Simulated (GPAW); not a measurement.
## AgAu in GPAW: the effect of volume over the given one

AgAu:

```
CELL_PARAMETERS angstrom
0.00000 2.58378 2.58378
2.58378 0.00000 2.58378
2.58378 2.58378 0.00000
ATOMIC_POSITIONS crystal
Ag 0.50000 0.50000 0.50000
Au 0.00000 0.00000 0.00000
```

The cell was built by a generator and needn't be a form met in nature.

Alike in all runs:

- Program: GPAW 26.7.0
- Task: phonons
- Functional: RPBE
- Potentials or basis: the program's PAW data sets (release 1.2.1) made for this functional
- Cutoff: 510 eV
- Basis: pw
- k mesh: 9 × 9 × 9
- Occupations: fermi-dirac, width 0.05 eV
- Spin: no spin polarisation

Each run relaxes the cell or the atoms first.

Problem. One run gave: pressure 25.4 GPa; highest phonon frequency 216 cm⁻¹. Which volume over the given one did it use?
A. 0.97
B. 0.94
C. 1
D. 1.03
E. 1.06

Solution. D.

```csv
volume over the given one,pressure (GPa),highest phonon frequency (cm⁻¹)
1,31.8,228
0.97,39.3,242
1.03,25.4,216
0.94,48.3,256
1.06,20.0,204
0.9,62.8,277
```

Caveats: the cell is more than 3 GPa from zero pressure, which shifts response properties; with these Cu and Au data sets, volumes or pressures lay over 1.5 % or 2 GPa off other programs in two to four cells of ten; the cutoff is short for stress and forces, so pressures can be off by a GPa or more.

Cost: 6 timed runs behind this (RPBE phonon) took 1.7 to 1.8 min of wall time each (median 1.8 min), on one thread of Arm Neoverse V2. The hosts were shared, so the times are rough.
